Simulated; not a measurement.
# A family in space group F-43m

Method: DFT, PBE, all-electron LAPW, scalar-relativistic.

All cells have space group F-43m and are held fixed (conventional cell and sites). Prototypes and MP cells are computed structures that needn't be known or stable phases of these compounds. Gaps are the smallest over the k mesh and a high-symmetry path; Bader charges come from PAW runs of the same cells. Semilocal functionals give too small gaps and can close them; gaps under 0.4 eV may also close off the mesh.

No spin–orbit coupling, which matters for the heavy atoms here.

KF: a = 5.95 Å, b = 5.95 Å, c = 5.95 Å; K 4a (0.000 0.000 0.000), F 4d (0.250 0.250 0.750); 11×11×11 mesh, smearing 0.05 eV, zincblende type, relaxed by us
LiF: a = 4.37 Å, b = 4.37 Å, c = 4.37 Å; Li 4a (0.000 0.000 0.000), F 4d (0.250 0.250 0.750); 16×16×16 mesh, smearing 0.03 eV, zincblende type, relaxed by us
TlF: a = 6.16 Å, b = 6.16 Å, c = 6.16 Å; Tl 4a (0.000 0.000 0.000), F 4d (0.250 0.250 0.750); 13×13×13 mesh, smearing 0.05 eV, zincblende type, relaxed by us
InF: a = 6.01 Å, b = 6.01 Å, c = 6.01 Å; In 4a (0.000 0.000 0.000), F 4d (0.250 0.250 0.750); 13×13×13 mesh, smearing 0.05 eV, zincblende type, relaxed by us

```json
{"compound": "LiF", "P (GPa)": "-0.1", "gap (eV)": "7.64", "Bader charges (e)": "Li +0.90, F -0.90"}
{"compound": "TlF", "P (GPa)": "0.0", "gap (eV)": "3.19", "Bader charges (e)": "Tl +0.80, F -0.80"}
{"compound": "InF", "P (GPa)": "0.0", "gap (eV)": "1.85", "Bader charges (e)": "In +0.85, F -0.85"}
```

Q: Predict the row of KF (its pressure aside) (no spin polarisation).

A: Gap (eV): 5.06, Bader charges (e): K +0.87, F -0.87.

Cost: 8 timed runs behind this (inputs of 2 atoms) took 13 to 54 s of wall time each (median 18 s), on one thread (processor not recorded). The program was a development build.
